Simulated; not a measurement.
Rocksalt CdS, relaxed with r2SCAN. The symmetry is Fm-3m (No. 225, cubic); a = 5.454 Å in the conventional setting, 20.27 Å³ an atom. Around Cd lie 6 S at 2.73 Å; around S lie 6 Cd at 2.73 Å.

```cif
data_structure
_symmetry_space_group_name_H-M 'Fm-3m'
_symmetry_Int_Tables_number 225
_cell_length_a 5.4536
_cell_length_b 5.4536
_cell_length_c 5.4536
_cell_angle_alpha 90.000
_cell_angle_beta 90.000
_cell_angle_gamma 90.000
_cell_volume 162.20
loop_
_atom_site_label
_atom_site_type_symbol
_atom_site_symmetry_multiplicity
_atom_site_Wyckoff_symbol
_atom_site_fract_x
_atom_site_fract_y
_atom_site_fract_z
_atom_site_occupancy
Cd1 Cd 4 a 0.00000 0.00000 0.00000 1
S1 S 4 b 0.50000 0.00000 0.00000 1
```

4 runs of the program on this cell differ in the functional (and in the settings that go with it). Levels are in eV from each run's valence top; v1 is the last filled band, c1 the first empty one.

Run A, mean stress +0.9 GPa (compression positive):

| point | v2 | v1 | c1 | c2 |
| --- | --- | --- | --- | --- |
| Γ | -0.79 | -0.79 | 1.68 | 10.01 |
| X | -2.25 | -2.25 | 0.96 | 6.72 |
| U | -3.67 | -1.47 | 2.86 | 7.38 |
| L | 0.00 | 0.00 | 4.19 | 6.67 |
| W | -3.39 | -2.94 | 4.23 | 7.59 |

Run B, mean stress 0.0 GPa (compression positive):

| point | v2 | v1 | c1 | c2 |
| --- | --- | --- | --- | --- |
| Γ | -0.78 | -0.78 | 1.99 | 10.34 |
| X | -2.32 | -2.32 | 1.24 | 6.92 |
| U | -3.74 | -1.51 | 3.14 | 7.67 |
| L | 0.00 | 0.00 | 4.42 | 7.00 |
| W | -3.51 | -2.93 | 4.53 | 7.97 |

Run C, mean stress -0.8 GPa (compression positive):

| point | v2 | v1 | c1 | c2 |
| --- | --- | --- | --- | --- |
| Γ | -0.78 | -0.78 | 3.07 | 11.40 |
| X | -2.34 | -2.34 | 2.25 | 7.90 |
| U | -3.77 | -1.53 | 4.16 | 8.73 |
| L | 0.00 | 0.00 | 5.47 | 8.09 |
| W | -3.57 | -2.93 | 5.56 | 9.16 |

Run D, mean stress 0.0 GPa (compression positive):

| point | v2 | v1 | c1 | c2 |
| --- | --- | --- | --- | --- |
| Γ | -0.78 | -0.78 | 1.60 | 9.68 |
| X | -2.20 | -2.20 | 0.75 | 6.40 |
| U | -3.53 | -1.43 | 2.60 | 7.08 |
| L | 0.00 | 0.00 | 4.04 | 6.43 |
| W | -3.29 | -2.81 | 3.89 | 7.43 |

**Question.** Match the runs to r2SCAN, HSE06, DDH-PBE0, r2SCAN0.

**Answer.** A is DDH-PBE0, B is HSE06, C is r2SCAN0, D is r2SCAN. In order of the gap: r2SCAN 0.75, DDH-PBE0 0.96, HSE06 1.24, r2SCAN0 2.25 eV.

No spin polarisation and no zero-point or thermal motion; the cell was built from a prototype and may be hypothetical.

The runs are scalar-relativistic, without spin-orbit coupling.

The program warns that its thresholds are loose for a hybrid's stress.

The meshes of the hybrids are coarse, so their gaps aren't converged to the digits shown.

Cost: 8 timed runs behind this (inputs of 2 atoms) took 1.6 to 63 s of wall time each (median 12 s), on 2 threads of Arm Neoverse V1. Among them: PBE band structure, 1.6 s; r2SCAN single point, 2.5 s; PBE relaxation, 3.2 s; r2SCAN relaxation, 9.6 s; HSE06 single point, 42 s; r2SCAN0 single point, 63 s. Launch command: `dft run input.yaml --threads 2 --pin off --max-ram 2211MiB --backend cpu --events-out ev --progress --plain --runs-dir out`. The times give a sense of scale, and aren't a controlled comparison. The hosts were shared with other jobs. The program was a development build.
